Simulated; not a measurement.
# Relaxing an invented SrHf2O5 structure

Theory: DFT PBE, scalar-relativistic, plane waves, PAW. Cutoff 420 eV, Gaussian smearing, Γ-centred meshes. Cell and atoms relax first on a coarse mesh, the cell is then made exact in the group found at 0.06 to 0.08 Å, and last on a converged mesh; the steps can't lower the symmetry of their start. No spin polarisation.

This trial cell of SrHf2O5 was written down by chemical analogy (Pmmn, No. 59). Its size is a guess.

```yaml
crystal:
  lattice:
    - [3.85000, 0.00000, 0.00000]
    - [0.00000, 11.60000, 0.00000]
    - [0.00000, 0.00000, 4.90000]
  atoms:
    - { symbol: Sr, position: [0.50000, 0.00000, 0.85920] }
    - { symbol: Sr, position: [0.00000, 0.50000, 0.14080] }
    - { symbol: Hf, position: [0.50000, 0.65210, 0.60780] }
    - { symbol: Hf, position: [0.50000, 0.34790, 0.60780] }
    - { symbol: Hf, position: [0.00000, 0.15210, 0.39220] }
    - { symbol: Hf, position: [0.00000, 0.84790, 0.39220] }
    - { symbol: O, position: [0.50000, 0.63550, 0.94200] }
    - { symbol: O, position: [0.50000, 0.36450, 0.94200] }
    - { symbol: O, position: [0.50000, 0.50000, 0.48050] }
    - { symbol: O, position: [0.00000, 0.32300, 0.48770] }
    - { symbol: O, position: [0.00000, 0.67700, 0.48770] }
    - { symbol: O, position: [0.00000, 0.13550, 0.05800] }
    - { symbol: O, position: [0.00000, 0.86450, 0.05800] }
    - { symbol: O, position: [0.00000, 0.00000, 0.51950] }
    - { symbol: O, position: [0.50000, 0.82300, 0.51230] }
    - { symbol: O, position: [0.50000, 0.17700, 0.51230] }
```

The zero of energy is the elements' standard structures at the same level (O₂ as a molecule); no fitted shifts are applied.

Task: Where does the relaxation end?

Result: The symmetry stays Pmmn (No. 59). The volume per atom grows by 11.3 %, from 13.7 to 15.2 Å³. The shortest distance goes from 1.65 Å (Hf–O) to 1.89 Å (Hf–O). Conventional cell: a = 3.912 Å, b = 12.322 Å, c = 5.054 Å. Sr has 8 O at 2.63–2.77 Å, 8 Hf at 3.64–3.81 Å, 4 O at 3.83–3.96 Å and 2 Sr at 3.91 Å; around Hf lie 1 O at 1.89 Å, 3 O at 2.02–2.08 Å, 1 O at 2.20 Å, 1 O at 3.21 Å, 2 Hf at 3.34 Å, 4 Sr at 3.64–3.81 Å, 2 O at 3.76 Å, 3 Hf at 3.84–3.91 Å and 1 O at 3.97 Å; O on a site of symmetry m is surrounded by 1 Hf at 1.89 Å and 2 Sr at 2.64 Å; O on a site of symmetry mm2 has 2 Hf at 2.02 Å and 2 Sr at 2.63 Å; around O on a second site of symmetry m lie 3 Hf at 2.08–2.20 Å, 2 O at 2.69 Å and 1 Sr at 2.77 Å.

```cif
data_structure
_symmetry_space_group_name_H-M 'Pmmn:1'
_symmetry_Int_Tables_number 59
_cell_length_a 3.9118
_cell_length_b 12.3224
_cell_length_c 5.0540
_cell_angle_alpha 90.000
_cell_angle_beta 90.000
_cell_angle_gamma 90.000
_cell_volume 243.61
loop_
_atom_site_label
_atom_site_type_symbol
_atom_site_symmetry_multiplicity
_atom_site_Wyckoff_symbol
_atom_site_fract_x
_atom_site_fract_y
_atom_site_fract_z
_atom_site_occupancy
Sr1 Sr 2 b 0.50000 0.00000 0.83791 1
Hf1 Hf 4 e 0.50000 0.65580 0.63740 1
O1 O 4 e 0.50000 0.62867 0.00512 1
O2 O 2 a 0.50000 0.50000 0.51090 1
O3 O 4 e 0.00000 0.32469 0.50441 1
```

Task: How does it come out in energy, and is it a metal?

Result: The formation energy is −3.253 eV/atom. The gap on the 6×2×6 mesh of the 16-atom cell is 4.17 eV.

The last run used Gaussian smearing of 0.02 eV. These runs have no spin–orbit coupling, which can matter for Hf. Kohn–Sham gaps at this level usually fall short of measured ones. A later test with randomly moved atoms came back to the same energy, though modes that don't fit the test's cell weren't probed. Another cell of the same search, in Cmcm, lies 40 meV/atom lower, so this cell isn't the stable form at this level.

Timing: 3 of the runs behind this (PBE cell relaxation; inputs of 16 atoms) took 37 s to 4 min of wall time each, on one thread of AMD EPYC 9R45 (Zen 5). Launch command: `dft run input.yaml --threads 1 --pin off --max-ram 2560MiB --backend cpu --events-out ev --progress --plain --runs-dir out`. The hosts were shared with other jobs. The program was a development build.
